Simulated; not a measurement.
**SrCuO2: magnetic states**

Method: DFT PBE+U, scalar-relativistic, plane waves, PAW.

## (1) Starting point

Symmetry: Cmcm, No. 63, orthorhombic system. The conventional cell has a = 3.574 Å, b = 16.332 Å, c = 3.911 Å, α = 90.00°, β = 90.00°, γ = 90.00°. Around Sr (site symmetry m2m) lie 7 O at 2.51 to 2.65 Å. Cu (site symmetry m2m) is surrounded by 4 O at 1.89 to 1.96 Å. O (site symmetry m2m) is surrounded by 3 Cu at 1.89 to 1.96 Å and 2 Sr at 2.58 Å. O (site symmetry m2m) is surrounded by 1 Cu at 1.91 Å and 5 Sr at 2.51 to 2.65 Å.

Structure file:

```cif
data_structure
_symmetry_space_group_name_H-M 'P 1'
_symmetry_Int_Tables_number 1
_cell_length_a 3.5740
_cell_length_b 8.3592
_cell_length_c 7.8220
_cell_angle_alpha 90.000
_cell_angle_beta 90.000
_cell_angle_gamma 77.656
_cell_volume 228.29
loop_
_atom_site_label
_atom_site_type_symbol
_atom_site_fract_x
_atom_site_fract_y
_atom_site_fract_z
_atom_site_occupancy
Sr1 Sr 0.66860 0.66280 0.12500 1
Sr2 Sr 0.66860 0.66280 0.62500 1
Sr3 Sr 0.33140 0.33720 0.37500 1
Sr4 Sr 0.33140 0.33720 0.87500 1
Cu1 Cu 0.93900 0.12200 0.12500 1
Cu2 Cu 0.93900 0.12200 0.62500 1
Cu3 Cu 0.06100 0.87800 0.37500 1
Cu4 Cu 0.06100 0.87800 0.87500 1
O1 O 0.05500 0.89000 0.12500 1
O2 O 0.05500 0.89000 0.62500 1
O3 O 0.94500 0.11000 0.37500 1
O4 O 0.94500 0.11000 0.87500 1
O5 O 0.82200 0.35600 0.12500 1
O6 O 0.82200 0.35600 0.62500 1
O7 O 0.17800 0.64400 0.37500 1
O8 O 0.17800 0.64400 0.87500 1
```

The structure comes from the Crystallography Open Database.

## (2) Single point: SrCuO2, moments +−−+

The input, input.yaml:

```yaml
crystal:
  lattice:
    - [3.574, 0.0, 0.0]
    - [1.787, 8.166, 0.0]
    - [0.0, 0.0, 7.822]
  atoms:
    - { symbol: Sr, position: [0.6686, 0.6628, 0.125] }
    - { symbol: Sr, position: [0.6686, 0.6628, 0.625] }
    - { symbol: Sr, position: [0.3314, 0.3372, 0.375] }
    - { symbol: Sr, position: [0.3314, 0.3372, 0.875] }
    - { symbol: Cu, position: [0.939, 0.122, 0.125], spin: 1.0 }
    - { symbol: Cu, position: [0.939, 0.122, 0.625], spin: -1.0 }
    - { symbol: Cu, position: [0.061, 0.878, 0.375], spin: -1.0 }
    - { symbol: Cu, position: [0.061, 0.878, 0.875], spin: 1.0 }
    - { symbol: O, position: [0.055, 0.89, 0.125] }
    - { symbol: O, position: [0.055, 0.89, 0.625] }
    - { symbol: O, position: [0.945, 0.11, 0.375] }
    - { symbol: O, position: [0.945, 0.11, 0.875] }
    - { symbol: O, position: [0.822, 0.356, 0.125] }
    - { symbol: O, position: [0.822, 0.356, 0.625] }
    - { symbol: O, position: [0.178, 0.644, 0.375] }
    - { symbol: O, position: [0.178, 0.644, 0.875] }
magnetization:
  spin_polarized: true
scf:
  occupations: { method: gaussian, width: 0.02 }
output:
  forces: true
  stress: true
  eigenvalues: true
  populations: true
  write_density: true
  write_potential: true
  elf: true
  volumetric_format: npy
hamiltonian:
  hubbard: { sites: [{ species: Cu, l: d, u_eff: 4.0 }] }
  xc: pbe
kpoints:
  mp_grid: { grid: [8, 4, 4] }
```

Command:

```bash
> dft run input.yaml --threads 4 --pin off --max-ram 8192MiB --backend cpu --events-out ev --progress --plain --runs-dir out
```

Q: Estimate wall time and peak memory on 4 threads of Arm Neoverse V1, shared host.

About 90 s, with a peak of 2.6 GiB.
